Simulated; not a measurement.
## A sheet of Nb₂S₂N under strain

A free-standing layer, 5 atoms in a cell of 3.273 × 3.273 Å at 120° (terminated MXene, fcc type), 5.50 Å between its outer nuclei, built from a prototype, its stability not tested in these runs. The program: PBE+D3(BJ), PAW, 420 eV, 12×12×1 mesh. It is strained by x per cent equally along both axes, atoms relaxed; y is the tensile stress along x per length. The small cell can't ripple, as a free sheet would under compression.

```tsv
x (%)	y (N/m)	vacuum level over E_F (eV)
-4.0	-11.21	5.20
-2.0	-5.59	5.28
0.0	0.01	5.40
2.0	4.53	5.49
4.0	8.60	5.63
7.0	?	?
```

Question: Fit y = c1 x + c2 x² to the other rows, give the stiffness, and predict the missing row.

Answer: Least squares on the rows shown. y = 2.487 x − 0.08456 x². The stiffness C11 + C12 is 100 c1 = 249 N/m, and the parabola would peak at x = 15 %, far outside the rows, so that is no strength. At x = 7.0 the fit asked for gives 13.27 N/m. The run gave 13.85 N/m, so the fit is 0.58 N/m too low, 2.3 % of the span of the series, against an rms of 0.14 N/m on the fitted rows. The row lies outside the fitted range. With a term in x³ added, a fit to the same known rows predicts 12.16 N/m, further off still.

In the withheld run the vacuum level lies 5.84 eV over E_F. The cell has an odd number of electrons and ran without spin polarisation, so a magnetic or disproportionated state may lie lower.

Wall time of the runs with 5 atoms in the input, where recorded: PBE+D3(BJ) relaxation (5 runs), 46 to 68 s each; PBE+D3(BJ) cell relaxation, 58 s. They ran on one thread (processor not recorded). Each time covers all that its run computed. The program was a development build.
